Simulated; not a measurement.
## Relaxation: KVF3

Launch command:

```bash
dft run input.yaml --threads 1 --pin off --max-ram 2560MiB --backend cpu --events-out ev --progress --plain --runs-dir out
```

Input:

```yaml
crystal:
  lattice:
    - [7.9834802, 0.0, 0.0]
    - [0.0, 7.9834802, 0.0]
    - [0.0, 0.0, 7.9834802]
  atoms:
    - { symbol: V, position: [0.0, 0.0, 0.0], spin: 2.3 }
    - { symbol: F, position: [0.5, 0.0, 0.0] }
    - { symbol: F, position: [0.0, 0.5, 0.0] }
    - { symbol: F, position: [0.0, 0.0, 0.5] }
    - { symbol: K, position: [0.5, 0.5, 0.5] }
kpoints:
  mp_grid: { grid: [4, 4, 4], shift: [0, 0, 0] }
magnetization:
  spin_polarized: true
scf:
  occupations: { method: fermi_dirac }
  max_iter: 50
hamiltonian:
  pseudopotentials: { kind: paw }
  xc: pbe
  hubbard:
    sites: [{ species: V, l: d, u_eff: 5.21 }]
    projectors: all-electron-ortho-atomic
basis:
  ecutwfc: 420
output:
  forces: true
  stress: true
  eigenvalues: true
relax:
  max_steps: 40
  cell: {}
```

Origin of the cell: a known structure type with other elements, at an estimated volume, so it need not be a known compound.

The smearing width isn't typed, so it takes its default of 0.1 eV.

Output (shortened):

```
SCF iter   1: F=—  HF=-6914.863831 eV  Δρ=1.74e-1  dr2=7.72e2  dr2_m=3.47e0  M=0.230 μB ∫|m|=0.230 μB
SCF iter   2: F=—  HF=-6901.124484 eV  Δρ=9.90e-2  dr2=1.77e2  dr2_m=1.50e0  M=0.494 μB ∫|m|=0.494 μB  defer=4
SCF iter   3: F=—  HF=-6874.259794 eV  Δρ=5.65e-2  dr2=7.03e1  dr2_m=1.23e-1  M=0.810 μB ∫|m|=0.813 μB  defer=6
SCF iter   4: F=—  HF=-6864.143090 eV  Δρ=3.48e-2  dr2=1.58e1  dr2_m=1.86e0  M=2.928 μB ∫|m|=2.928 μB
[… 21 lines left out …]
SCF iter  26: F=—  HF=-6865.650894 eV  Δρ=2.28e-4  dr2=4.35e-4  dr2_m=5.86e-5  M=3.033 μB ∫|m|=4.560 μB  defer=5
SCF iter  27: F=—  HF=-6865.650896 eV  Δρ=2.00e-4  dr2=3.32e-4  dr2_m=4.48e-5  M=3.033 μB ∫|m|=4.558 μB  defer=5
SCF iter  28: F=—  HF=-6865.650901 eV  Δρ=4.61e-5  dr2=1.82e-5  dr2_m=2.45e-6  M=3.033 μB ∫|m|=4.550 μB  defer=5
SCF iter  29: F=-6865.650900 eV  HF=-6865.650900 eV  Δρ=3.23e-6  dr2=7.21e-8  dr2_m=1.66e-8  M=3.033 μB ∫|m|=4.548 μB
relax step   1: F+E_penalty+E_count = -6865.650900 eV  Δ(F+E_penalty+E_count) = +0.000e0 eV  max|allowed force component| = 0.0 eV/Å  Δτ_max = 0.0000 Å  P = -1.371 GPa  Ω = 508.835 Å³  (29 SC […]
relax step   2: F+E_penalty+E_count = -6866.098680 eV  Δ(F+E_penalty+E_count) = -4.478e-1 eV  max|allowed force component| = 0.0 eV/Å  Δτ_max = 0.0000 Å  P = -1.682 GPa  Ω = 463.879 Å³  energ […]
relax step   3: F+E_penalty+E_count = -6866.976114 eV  Δ(F+E_penalty+E_count) = -8.774e-1 eV  max|allowed force component| = 0.0 eV/Å  Δτ_max = 0.0000 Å  P = -2.410 GPa  Ω = 397.371 Å³  energ […]
[… 10 lines left out …]
relax step  14: F+E_penalty+E_count = -6878.881523 eV  Δ(F+E_penalty+E_count) = +2.546e-2 eV  max|allowed force component| = 0.0 eV/Å  Δτ_max = 0.0000 Å  P = -0.154 GPa  Ω = 76.580 Å³  stress off target by 1.54e-1 GPa […]
relax step  15: F+E_penalty+E_count = -6878.882192 eV  Δ(F+E_penalty+E_count) = -6.689e-4 eV  max|allowed force component| = 0.0 eV/Å  Δτ_max = 0.0000 Å  P = +0.018 GPa  Ω = 76.384 Å³  energy […]
relax step  16: F+E_penalty+E_count = -6878.881729 eV  Δ(F+E_penalty+E_count) = +4.632e-4 eV  max|allowed force component| = 0.0 eV/Å  Δτ_max = 0.0000 Å  P = +0.001 GPa  Ω = 76.384 Å³  stress off target by 1.43e-3 GPa […]
a single-point calculation of the run's input, under the relaxation's own `scf.mixing.negative_modes` where the relaxation goes by `scf.lower_state_search: light` itself or types `scf.max_ite […]
SCF converged after 6 iterations
Magnetization: 3.0000 μB (23.0000 up, 20.0000 down)
Absolute magnetization: 3.0508 μB (∫|ρ↑−ρ↓|, with the PAW one-centre terms)
Spin contamination: 0.0033 ħ² per cell (⟨S²⟩ above its minimum at these occupations)
Per-site moments (μB) at R_I (Å): [(2.304786, 0.875109), (0.015433, 0.875109), (0.015433, 0.875109), (0.015433, 0.875109), (0.002712, 1.237591)]
[… 26 lines left out …]
  atom   3  F      0.000000    -0.000000     0.000000
  atom   4  F     -0.000000     0.000000    -0.000000
  atom   5  K      0.000000    -0.000000    -0.000000
  max |Σ_I F_I| component: 0.0 eV/Å
--- Stress (GPa, compression-positive) ---
        0.001427      -0.000000       0.000000
       -0.000000       0.001427      -0.000000
        0.000000      -0.000000       0.001427
  P = ⅓ Tr σ = 0.0014 GPa (0.014 kbar)
--- Relaxed structure (14 steps of the walk, 14 accepted, 2 SCFs on fresh bases) ---
  F+E_penalty+E_count = -6878.881729 eV   max|allowed force component| = 0.0 eV/Å   (the final SCF, on the basis selected at the relaxed cell)
```

Question: Why shouldn't this run be trusted?

Answer: It holds a lattice typed in bohr: `crystal.lattice` scaled. The calculation finished and met its thresholds. It reached the result of a sound input all the same, in 177 SCF iterations against 64.

It ran for 300 s of wall time on 1 CPU thread(s) of a shared host, from the program's own first density.
